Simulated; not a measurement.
**CdO: levels along high-symmetry lines**

```
Cd O
1.0
     3.66907    0.00000    0.00000
    -1.83454    3.17751    0.00000
     0.00000    0.00000    5.79892
Cd O
2 2
Direct
  0.33333 0.66667 0.99506
  0.66667 0.33333 0.49506
  0.33333 0.66667 0.38094
  0.66667 0.33333 0.88094
```

Atom numbers follow the list: Cd1, Cd2, O3, O4.

The cell was built from the wurtzite type and relaxed in the same program, and has space group P6_3mc; it needn't be a known or the stable phase.

Computed with DFT, PBE, all-electron LAPW, scalar-relativistic.

Numerical set-up: a Γ-centred 12×12×7 k mesh, Fermi–Dirac smearing of 0.03 eV, basis error target 0.5 meV/atom, no spin polarisation.

Points in fractions of the reciprocal vectors of this cell: Γ (0, 0, 0), M (0.5, 0, 0), K (0.333, 0.333, 0), A (0, 0, 0.5), L (0.5, 0, 0.5), H (0.333, 0.333, 0.5). The path joins them by straight lines in the order Γ–M–K–Γ–A–L–H–A–L; legs that retrace an earlier one aren't tabulated. Energies are in eV from the Fermi level.

List the levels at K between -8 and 6 eV.

-6.89, -6.49 (×2), -6.30, -6.26 (×2), -6.16, -6.09, -5.71 (×2), -3.12 (×2), -2.97, -1.49 (×2), -1.40, 5.79 (×2).

List the levels at A between -8 and 6 eV.

-6.89 (×4), -6.67 (×2), -6.11 (×4), -2.17 (×2), -0.35 (×4), 2.22 (×2).

List the levels at H between -8 and 6 eV.

-6.68 (×2), -6.58 (×2), -6.22 (×2), -6.20 (×2), -5.66 (×2), -3.30 (×2), -2.15 (×2), -0.95 (×2).

What is the band gap?

None at this level of theory (metallic, semimetallic, or a small gap that the functional closes).

Timing: the run behind this (4 atoms in its input) took 4.1 min on one thread of AMD EPYC 7R43 (Zen 3), with a peak memory of 0.78 GiB. Command: `dft run input.yaml --threads 1 --pin off --max-ram 4096MiB --backend cpu --events-out ev --progress --plain --runs-dir out`. The host was shared with other jobs. The program was a development build.
